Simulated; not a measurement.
These are results of an electronic-structure code, DFT PBE, scalar-relativistic, plane waves, PAW, and for the lanthanide a 4f-in-core norm-conserving potential, not measurements. Cutoff 770 eV, Γ-centred meshes of about 0.25 Å⁻¹ or finer for metals and 0.3 Å⁻¹ for insulators (2π included), Gaussian smearing. No spin polarisation.

All energies are static (0 K, no zero-point motion).

Compare these two cells of ErC₃, each relaxed at this level.

1.

```xyz
4
Lattice="2.3710 1.3689 2.4960 -2.3710 1.3689 2.4960 0.0000 -2.7378 2.4960" Properties=species:S:1:pos:R:3 pbc="T T T"
Er    0.0000    0.0000    3.7441
C     0.0000    0.0000    1.3188
C     0.0000    0.0000    6.1694
C     0.0000    0.0000    0.0000
```

2.

```xyz
4
Lattice="3.3916 -2.0030 0.0000 3.3916 2.0030 0.0000 -3.3864 0.0000 3.5614" Properties=species:S:1:pos:R:3 pbc="T T T"
Er   -1.6932    0.0000    1.7807
C     3.3916   -0.6751    0.0000
C     3.3916    0.6751    0.0000
C     0.0000    0.0000    0.0000
```

**Question.** Which is lower in energy, and by how much?

**Answer.** Cell 1 is lower, by 46 meV/atom. Cell 1 has space group R-3m (No. 166), 12.2 Å³/atom and no gap on its mesh; cell 2 has space group C2/m (No. 12), 12.1 Å³/atom and no gap. Counting C atoms around Er (those within 1.25 times the shortest such distance or 1.15 times the sum of covalent radii, 1.27 where that leaves under three; a plus sign parts nearer from farther groups), cell 1 has Er 2+6+6 and cell 2 has Er 6+4. Cell 1 holds C–C units of three or more atoms (shortest 1.32 Å); cell 2 holds C–C chains (shortest 1.33 Å). Even the lower one lies +0.43 eV/atom against the reference forms of the elements (uncorrected), so neither is stable at this level. In cell 1, Er is surrounded by 2 C at 2.43 Å, 6 C at 2.74 Å and 6 C at 3.01 Å; C on a site of symmetry 3m has 1 C at 1.32 Å, 1 Er at 2.43 Å, 1 C at 2.64 Å, 3 Er at 2.74 Å and 3 C at 2.74 Å; around C on a site of symmetry -3m lie 2 C at 1.32 Å, 6 C at 2.98 Å and 6 Er at 3.01 Å. In cell 2, Er has 6 C at 2.46–2.55 Å, 4 C at 2.79 Å and 4 C at 3.17 Å; C on a site of symmetry 2 has 2 C at 1.33–1.35 Å, 2 Er at 2.55 Å, 2 C at 2.66–2.68 Å and 2 Er at 2.79 Å; C on a site of symmetry 2/m is surrounded by 2 C at 1.33 Å, 2 Er at 2.46 Å, 2 C at 2.68 Å and 4 Er at 3.17 Å. Both come from trial cells of a structure search, whose lowest cell (R-3m, 14.9 Å³/atom) lies 182 meV/atom below the lower of the two.

In R-3m, C2/m an odd number of valence electrons (the lanthanide is held trivalent, its 4f shell in the core) allows no gap without spin; another valence of the lanthanide, a larger cell or a magnetic state could open one. Cells relaxed within their symmetry can be saddle points. Some structure types and database cells were kept out of the candidates from the start, so a known form may be missing.

The lanthanide is trivalent by construction, without f bands, f moments or other valences.

Run times: 3 of the runs behind this (PBE cell relaxation; inputs of 4 atoms) needed 43 s to 2.9 min of wall time each, on one thread of Intel Xeon 6975P-C (Granite Rapids). Launch command: `dft run input.yaml --threads 1 --pin off --max-ram 2816MiB --backend cpu --events-out ev --progress --plain --runs-dir out`. The hosts were shared, and the program was a development build.
